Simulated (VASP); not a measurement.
# C: 3 phases side by side

Which of 3 structures of C is lowest in energy, and does the functional change the order? Phases are named by their space groups. The structure below is that of the P6_3/mmc phase.

Calculated with VASP 6.6.1; LDA; plane waves and PAW (C), in the first sound run; inputs show where later runs differ.

**1. Set-up**

The structure is hexagonal, space group P6_3/mmc (No. 194). The conventional cell has a = 2.490 Å, b = 2.490 Å, c = 4.144 Å, α = 90.00°, β = 90.00°, γ = 120.00°. Nearest to C lie 4 C at 1.53 to 1.55 Å.

Structure file:

```xyz
4
Lattice="2.4900 0.0000 0.0000 -1.2450 2.1564 0.0000 0.0000 0.0000 4.1440" Properties=species:S:1:pos:R:3 pbc="T T T"
C     0.0000    1.4376    2.3331
C     1.2450    0.7188    0.2611
C     0.0000    1.4376    3.8829
C     1.2450    0.7188    1.8109
```

**2. Relax the crystal, LDA**

One member in full, the P6_3/mmc phase: cell and atoms relax with the symmetry of the start.

Level: LDA; plane waves and PAW (C).

Input file INCAR:

```
SYSTEM = C
PREC = Accurate
ENCUT = 520
EDIFF = 1E-07
NELM = 120
ISMEAR = 0
SIGMA = 0.02
LREAL = .FALSE.
ALGO = Normal
GGA = CA
NBANDS = 14
LASPH = .TRUE.
LORBIT = 11
LWAVE = .FALSE.
LCHARG = .FALSE.
KPAR = 4
IBRION = 2
NSW = 60
ISIF = 3
EDIFFG = -0.01
POTIM = 0.4
```

Input file POSCAR:

```
C
1.0
    2.4899985900      0.0000000000      0.0000000000
   -1.2449993000      2.1564020300      0.0000000000
    0.0000000000      0.0000000000      4.1440000000
C
4
Direct
    0.3333333330      0.6666666670      0.5630000000
    0.6666666670      0.3333333330      0.0630000000
    0.3333333330      0.6666666670      0.9370000000
    0.6666666670      0.3333333330      0.4370000000
```

Input file KPOINTS:

```
Automatic mesh
0
Gamma
11 11 6
0 0 0
```

Potentials, in the order of the species: C (LDA family, release 64).

Command:

```
$ mpirun -np 4 vasp_std
```

The program printed:

```text
[banner, memory and clock lines left out]
running    4 mpi-ranks, on    1 nodes
[...]
LDA part: xc-table for (Slater(with rela. corr.)+CA(PZ))
 , standard interpolation
 POSCAR, INCAR and KPOINTS ok, starting setup
[...]
entering main loop
       N       E                     dE             d eps       ncg     rms          rms(c)
DAV:   1     0.195711803740E+02    0.19571E+02   -0.86474E+03  1792   0.112E+03
DAV:   2    -0.400211979267E+02   -0.59592E+02   -0.55030E+02  2514   0.197E+02
DAV:   3    -0.420780775947E+02   -0.20569E+01   -0.20420E+01  2338   0.327E+01
DAV:   4    -0.420907947979E+02   -0.12717E-01   -0.12714E-01  2092   0.304E+00
[...]
DAV:   9    -0.403902373307E+02    0.29719E-04   -0.14524E-04  2086   0.101E-01    0.267E-02
DAV:  10    -0.403902412964E+02   -0.39657E-05   -0.50148E-06  2368   0.190E-02    0.294E-03
DAV:  11    -0.403902412601E+02    0.36258E-07   -0.40604E-08  1532   0.188E-03
   1 F= -.40390241E+02 E0= -.40390241E+02  d E =-.403902E+02
[... from here on, the cycles between the ionic steps are left out ...]
   2 F= -.40390074E+02 E0= -.40390074E+02  d E =0.167749E-03
   3 F= -.40390829E+02 E0= -.40390829E+02  d E =-.588232E-03
   4 F= -.40390819E+02 E0= -.40390819E+02  d E =0.107363E-04
   5 F= -.40390854E+02 E0= -.40390854E+02  d E =-.244545E-04
[...]
reached required accuracy - stopping structural energy minimisation
```

Run time: 7.2 s. Hardware: 4 MPI ranks of Intel Xeon 6975P-C (Granite Rapids), shared host; peak memory 0.47 GiB; 22 s of CPU time.

Lines that name or quote the potential files are left out of all logs, and their timing lines are given in words.

Parts of OUTCAR (step 2):

```text
  Total       -0.0011241     -0.0011241      0.0025423      0.0000000      0.0000000      0.0000000
  in kB       -0.0812591     -0.0812591      0.1837752      0.0000000      0.0000000      0.0000000
  external PRESSURE =       0.0070856 kB  Pullay stress =       0.0000000 kB

 POSITION                                       TOTAL-FORCE (eV/Angst)
 -----------------------------------------------------------------------------------
     -0.00000      1.43537      2.33051        -0.000000     -0.000000      0.000072
      1.24307      0.71768      0.26017         0.000000      0.000000      0.000072
     -0.00000      1.43537      3.88052        -0.000000     -0.000000     -0.000072
      1.24307      0.71768      1.81017         0.000000      0.000000     -0.000072
 -----------------------------------------------------------------------------------
    total drift:                                0.000000     -0.000000      0.000000

  FREE ENERGIE OF THE ION-ELECTRON SYSTEM (eV)
  ---------------------------------------------------
  free  energy   TOTEN  =       -40.3908539462 eV

  energy  without entropy=      -40.3908539462  energy(sigma->0) =      -40.39085395

 reached required accuracy - stopping structural energy minimisation

[... 3 further parts left out ...]
[key lines of the parts left out:]
E-fermi :  10.5073
```

Numbers from this step:

- energy(sigma→0) of the program: -40.3909 eV
- stress, compression positive: xx, yy, zz -0.01, -0.01, 0.02 GPa
- volume: 22.164 Å³
- ionic steps: 5

**3. Energy at another level, r2SCAN**

The relaxed cell is held, and its energy is taken at another level.

Level: r2SCAN; plane waves and PAW (C).

Input file INCAR:

```
SYSTEM = C
PREC = Accurate
ENCUT = 520
EDIFF = 1E-06
NELM = 100
ISMEAR = 0
SIGMA = 0.02
LREAL = .FALSE.
ALGO = Normal
METAGGA = R2SCAN
LASPH = .TRUE.
NBANDS = 14
LORBIT = 11
LWAVE = .FALSE.
LCHARG = .FALSE.
KPAR = 4
```

Input file POSCAR:

```
C
1.0
    2.4861308100      0.0000000000      0.0000000000
   -1.2430654100      2.1530524342      0.0000000000
    0.0000000000      0.0000000000      4.1406852620
C
4
Direct
    0.3333333330      0.6666666670      0.5628320629
    0.6666666670      0.3333333330      0.0628320629
    0.3333333330      0.6666666670      0.9371679371
    0.6666666670      0.3333333330      0.4371679371
```

KPOINTS is that of step 2.

Command:

```
$ mpirun -np 4 vasp_std
```

The program printed:

```text
[banner, memory and clock lines left out]
running    4 mpi-ranks, on    1 nodes
[...]
|                                                                             |
|               ----> ADVICE to this user running VASP <----                  |
|                                                                             |
|     You enforced a specific xc type in the INCAR file but a different       |
|     [... a line on the potential file left out ...]
|     I HOPE YOU KNOW WHAT YOU ARE DOING!                                     |
|                                                                             |

 LDA part: xc-table for (None), standard interpolation
 POSCAR, INCAR and KPOINTS ok, starting setup
[...]
entering main loop
       N       E                     dE             d eps       ncg     rms          rms(c)
DAV:   1    -0.158842457967E+02   -0.15884E+02   -0.87708E+03  1792   0.115E+03
DAV:   2    -0.776720658346E+02   -0.61788E+02   -0.57199E+02  2530   0.207E+02
DAV:   3    -0.798005667114E+02   -0.21285E+01   -0.21181E+01  2350   0.341E+01
DAV:   4    -0.798126899016E+02   -0.12123E-01   -0.12120E-01  2110   0.308E+00
[...]
DAV:   9    -0.751088987815E+02   -0.67248E-03   -0.32624E-04  1966   0.216E-01    0.231E-02
DAV:  10    -0.751088996323E+02   -0.85076E-06   -0.14642E-05  2278   0.300E-02    0.124E-02
DAV:  11    -0.751088996589E+02   -0.26607E-07   -0.19438E-06  1552   0.128E-02
   1 F= -.75108900E+02 E0= -.75108900E+02  d E =-.177458E-15
```

It took 11 s on 4 MPI ranks; peak memory 0.51 GiB; 33 s of CPU time.

Parts of OUTCAR (step 3):

```text
  Total        1.3478526      1.3478526      1.3526912     -0.0000000     -0.0000000     -0.0000000
  in kB       97.4321255     97.4321251     97.7818973     -0.0000002     -0.0000000     -0.0000000
  external PRESSURE =      97.5487160 kB  Pullay stress =       0.0000000 kB

 POSITION                                       TOTAL-FORCE (eV/Angst)
 -----------------------------------------------------------------------------------
     -0.00000      1.43537      2.33051         0.000000      0.000000      0.000710
      1.24307      0.71768      0.26017        -0.000000      0.000000      0.000710
     -0.00000      1.43537      3.88052         0.000000      0.000000     -0.000710
      1.24307      0.71768      1.81017         0.000000      0.000000     -0.000710
 -----------------------------------------------------------------------------------
    total drift:                                0.000000     -0.000000      0.000000

  FREE ENERGIE OF THE ION-ELECTRON SYSTEM (eV)
  ---------------------------------------------------
  free  energy   TOTEN  =       -75.1088996589 eV

  energy  without entropy=      -75.1088996589  energy(sigma->0) =      -75.10889966

[... 1 part as in an earlier step ...]

[... 2 further parts left out ...]
[key lines of the parts left out:]
E-fermi :  10.7065
```

Numbers from this step:

| Quantity | Value |
| --- | --- |
| energy(sigma→0) of the program | -75.1089 eV |
| stress, compression positive | xx, yy, zz 9.74, 9.74, 9.78 GPa |

The run ends at a pressure of 9.75 GPa, with forces up to 7.1e-4 eV/Å.

**4. Energy at another level, r2SCAN+rVV10**

The relaxed cell is held, and its energy is taken at another level.

Level: r2SCAN with rVV10; plane waves and PAW (C).

Changes to INCAR since step 3:

```diff
@@ -10,2 +10,6 @@
 METAGGA = R2SCAN
+LUSE_VDW = .TRUE.
+IVDW_NL = 2
+BPARAM = 11.95
+CPARAM = 0.0093
 LASPH = .TRUE.
```

POSCAR is that of step 3.

KPOINTS is that of step 3.

Command:

```
$ mpirun -np 4 vasp_std
```

The program printed:

```text
[banner, memory and clock lines left out]
running    4 mpi-ranks, on    1 nodes
[...]
|                                                                             |
|               ----> ADVICE to this user running VASP <----                  |
|                                                                             |
|     You have switched on vdW-DFT.                                           |
|     This routine was written and supplied by Jiri Klimes. We recommend      |
|     that you carefully read and cite the following publications:            |
|       J. Klimes, D.R. Bowler, A. Michelides                                 |
|          J. Phys.: Cond Matt. 22 022201 (2010)                              |
|       J. Klimes, D.R. Bowler, A. Michelides                                 |
|          Phys. Rev. B. 83, 195131 (2011)                                    |
|     and references therein.                                                 |
|                                                                             |

 [... a notice as in an earlier step ...]

 LDA part: xc-table for (None), standard interpolation
 POSCAR, INCAR and KPOINTS ok, starting setup
[...]
entering main loop
       N       E                     dE             d eps       ncg     rms          rms(c)
Total rVV10 correction in eV:      0.0822952    16.1944504
Total rVV10 correction in eV:      0.0822952    16.1944504
Total rVV10 correction in eV:      0.0822952    16.1944504
Total rVV10 correction in eV:      0.0822952    16.1944504
DAV:   1    -0.157841346652E+02   -0.15784E+02   -0.87687E+03  1792   0.115E+03
DAV:   2    -0.775384283747E+02   -0.61754E+02   -0.57167E+02  2530   0.207E+02
DAV:   3    -0.796649423529E+02   -0.21265E+01   -0.21161E+01  2344   0.341E+01
DAV:   4    -0.796770279518E+02   -0.12086E-01   -0.12083E-01  2110   0.308E+00
DAV:   5    -0.796771581971E+02   -0.13025E-03   -0.13024E-03  2332   0.282E-01    0.767E+00
Total rVV10 correction in eV:      0.1042449    16.1944496
Total rVV10 correction in eV:      0.1042449    16.1944496
Total rVV10 correction in eV:      0.1042449    16.1944496
Total rVV10 correction in eV:      0.1042449    16.1944496
DAV:   6    -0.751768165775E+02    0.45003E+01   -0.54088E-01  1882   0.595E+00    0.568E+00
Total rVV10 correction in eV:      0.1444991    16.1944496
Total rVV10 correction in eV:      0.1444991    16.1944496
Total rVV10 correction in eV:      0.1444991    16.1944496
Total rVV10 correction in eV:      0.1444991    16.1944496
DAV:   7    -0.749552250173E+02    0.22159E+00   -0.59816E-01  2116   0.578E+00    0.131E+00
Total rVV10 correction in eV:      0.1479327    16.1944496
Total rVV10 correction in eV:      0.1479327    16.1944496
Total rVV10 correction in eV:      0.1479327    16.1944496
Total rVV10 correction in eV:      0.1479327    16.1944496
DAV:   8    -0.749574974163E+02   -0.22724E-02   -0.66793E-03  2350   0.716E-01    0.630E-01
Total rVV10 correction in eV:      0.1504791    16.1944496
Total rVV10 correction in eV:      0.1504791    16.1944496
Total rVV10 correction in eV:      0.1504791    16.1944496
Total rVV10 correction in eV:      0.1504791    16.1944496
DAV:   9    -0.749580426931E+02   -0.54528E-03   -0.29142E-04  1954   0.213E-01    0.230E-02
Total rVV10 correction in eV:      0.1503157    16.1944496
Total rVV10 correction in eV:      0.1503157    16.1944496
Total rVV10 correction in eV:      0.1503157    16.1944496
Total rVV10 correction in eV:      0.1503157    16.1944496
DAV:  10    -0.749580426662E+02    0.26933E-07   -0.14304E-05  2260   0.293E-02    0.133E-02
Total rVV10 correction in eV:      0.1504216    16.1944496
Total rVV10 correction in eV:      0.1504216    16.1944496
Total rVV10 correction in eV:      0.1504216    16.1944496
Total rVV10 correction in eV:      0.1504216    16.1944496
DAV:  11    -0.749580426258E+02    0.40306E-07   -0.15791E-06  1430   0.117E-02
Total rVV10 correction in eV:      0.1504253    16.1944496
Total rVV10 correction in eV:      0.1504253    16.1944496
Total rVV10 correction in eV:      0.1504253    16.1944496
Total rVV10 correction in eV:      0.1504253    16.1944496
Total rVV10 correction in eV:      0.1504216    16.1944496
Total rVV10 correction in eV:      0.1504216    16.1944496
Total rVV10 correction in eV:      0.1504216    16.1944496
Total rVV10 correction in eV:      0.1504216    16.1944496
   1 F= -.74958043E+02 E0= -.74958043E+02  d E =-.209507E-13
```

It took 16 s on 4 MPI ranks; peak memory 0.75 GiB; 54 s of CPU time.

From OUTCAR (step 4):

```text
  LATTYP: Found a hexagonal cell.
 ALAT       =     2.4861308100
 C/A-ratio  =     1.6655138359

 Subroutine GETGRP returns: Found 24 space group operations
 (whereof 12 operations were pure point group operations)

The static configuration has the point symmetry D_3d.
 The point group associated with its full space group is D_6h.

 Found     64 irreducible k-points:

   dimension x,y,z NGX =    18 NGY =   18 NGZ =   32
   dimension x,y,z NGXF=    36 NGYF=   36 NGZF=   64

   ENCUT  =  520.0 eV  38.22 Ry    6.18 a.u.   4.62  4.62  7.70*2*pi/ulx,y,z

   NELECT =      16.0000    total number of electrons

 E-fermi :  10.7038

 k-point     1 :       0.0000    0.0000    0.0000
  band No.  band energies     occupation
    ...
      4       7.2650      2.00000
      5       7.2650      2.00000
      6      10.0728      2.00000
      7      10.6119      2.00000
      8      10.6119      2.00000
      9      15.8155      0.00000
     10      15.8155      0.00000
     11      16.2357      0.00000
     12      19.3136      0.00000
     13      20.7457      0.00000
    ...

 k-point     2 :       0.0909    0.0000    0.0000
  band No.  band energies     occupation
    ...
      4       6.1772      2.00000
      5       6.8142      2.00000
      6       9.6753      2.00000
      7       9.7438      2.00000
      8      10.2062      2.00000
      9      15.9504      0.00000
     10      16.4017      0.00000
     11      16.6175      0.00000
     12      20.0102      0.00000
     13      20.9361      0.00000
    ...

  Total        1.2160180      1.2160180      1.2451429     -0.0000000      0.0000000      0.0000000
  in kB       87.9022072     87.9022068     90.0075543     -0.0000002      0.0000000      0.0000000
  external PRESSURE =      88.6039894 kB  Pullay stress =       0.0000000 kB

 POSITION                                       TOTAL-FORCE (eV/Angst)
 -----------------------------------------------------------------------------------
     -0.00000      1.43537      2.33051        -0.000000      0.000000      0.005395
      1.24307      0.71768      0.26017         0.000000     -0.000000      0.005395
     -0.00000      1.43537      3.88052        -0.000000      0.000000     -0.005395
      1.24307      0.71768      1.81017         0.000000     -0.000000     -0.005395
 -----------------------------------------------------------------------------------
    total drift:                                0.000000     -0.000000      0.000000

  FREE ENERGIE OF THE ION-ELECTRON SYSTEM (eV)
  ---------------------------------------------------
  free  energy   TOTEN  =       -74.9580426258 eV

  energy  without entropy=      -74.9580426258  energy(sigma->0) =      -74.95804263

 total charge
# of ion       s       p       d       tot
------------------------------------------
    1        0.857   1.763   0.000   2.620
    2        0.857   1.763   0.000   2.620
    3        0.857   1.763   0.000   2.620
    4        0.857   1.763   0.000   2.620
--------------------------------------------------
tot          3.428   7.054   0.000  10.482

[... 2 parts as in an earlier step ...]

[... 7 further parts left out ...]
```

This run gave:

```
energy(sigma→0) of the program : -74.9580 eV
stress, compression positive   : xx, yy, zz 8.79, 8.79, 9.00 GPa
```

The run ends at a pressure of 8.86 GPa, with forces up to 0.0054 eV/Å.

**5. All members**

Notes on database entries: that of R-3m C is an old determination (1942).

Hybrid runs start from orbitals of a short LDA run, not shown.

Runs beyond LDA use the data sets made with LDA; this shifts their levels slightly, and their total energies have another zero.

The other members went through these steps as far as the tables show, with one cutoff; 14 runs are not shown. The session took 0.22 core hours (wall time by ranks) on a shared machine.

Gaps are left out of the table: they were read on meshes alone, which can miss band edges, and a phase here has under a picked 1.5 eV.

Energies from the Fd-3m phase; other levels are single points on the cells relaxed at LDA.

```
   phase  atoms  space group at the start  space group relaxed  volume (Å³/f.u.)  energy, LDA (meV/f.u.)  energy, r2SCAN (meV/f.u.)  energy, r2SCAN+rVV10 (meV/f.u.)
   Fd-3m      2                       227                  227               5.5                     0.0                        0.0                              0.0
    R-3m      2                       166                  166               8.6                    10.4                     -110.8                            -71.2
P6_3/mmc      4                       194                  194               5.5                    25.0                       27.4                             27.5
```

**6. What came out**

| Item | Value |
| --- | --- |
| lowest at LDA | Fd-3m, 10.4 meV/f.u. under R-3m |
| lowest at r2SCAN | R-3m, 110.8 meV/f.u. under Fd-3m |
| lowest at r2SCAN+rVV10 | R-3m, 71.2 meV/f.u. under Fd-3m |

What this shows: The single points sit under pressure or tension of up to 10.0 GPa in size, which can shift small margins between phases of unlike volume. The levels disagree on the lowest phase: Fd-3m and R-3m. Meshes were set by a spacing in reciprocal space, rounded up for each cell and run, and were not tested; margins of about 10 meV per atom that involve metallic or gapless phases need denser ones. Dielectric columns are linear response at the first level, on meshes of their own. Only the first level is at its own zero pressure; the others are single points under whatever pressure they find in these cells, which can shift small differences. Vibrations, surfaces and strain are left out.

[Lines on the potential files, build, host, timing and source positions are cut from VASP's logs without a mark.]

[Logs are printed without paths, hosts, clocks, repeated set-up lines and the standing remarks that a program may print on its own settings, such as how far it seeks lower states.]

[Hosts, paths, dates, database ids (printed as entryN), source tags and the programs' standing remarks are cut or masked in the printed files.]

[In band tables of VASP the shares of atoms and orbitals are scaled to a sum of 1 inside the atoms' spheres.]
